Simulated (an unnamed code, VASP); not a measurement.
TiTe in VASP and in the unnamed code

```
Ti Te
1.0
     3.63109    0.00000    0.00000
     0.00000    3.63109    0.00000
     0.00000    0.00000    3.63109
Ti Te
1 1
Direct
  0.00000 0.00000 0.00000
  0.50000 0.50000 0.50000
```

The cell comes from a database or a generator and needn't be the stable form of this composition.

Alike in both runs: task single point; functional PBE; k mesh 7 × 7 × 7; occupations fermi-dirac, width 0.05 eV; no spin polarisation.

```csv
,VASP,unnamed code
version,VASP 6.6.1,unnamed code
potentials or method,"VASP PAW PBE potentials, release 64 (Ti_sv, Te)",unnamed-code PAW soft_1
plane-wave cutoff (eV),520,420
valence electrons in the cell,18,28
```

|  | VASP | unnamed code | unnamed code less VASP |
| --- | --- | --- | --- |
| gap on the k mesh at the Fermi level (eV) | none | none | - |
| pressure (GPa) | -11.0 | -11.0 | 0.00 |

A gap of «none» marks a metal or a gap that the smearing closes. The two sets of potentials don't hold the same shells in valence.

The runs have no spin-orbit coupling, so splittings on Te are missing.

How long it took:

|  | VASP | unnamed code |
| --- | --- | --- |
| wall time | not given | 0.93 s |
| run on | 1 core | 1 thread |
| processor | Intel Xeon 6975P-C (Granite Rapids) | Intel Xeon at 2.3 GHz |
| launch command | `mpirun -np 1 vasp_std > vasp.out` | `dft run input.yaml --threads 1 --pin off --max-ram 3584MiB --backend cpu --events-out ev --progress --plain --runs-dir out` |

Each run was timed once on a shared host, so it is rough. A time includes anything else that the run computed. The unnamed code was a development build. These times show the scale of the cost.
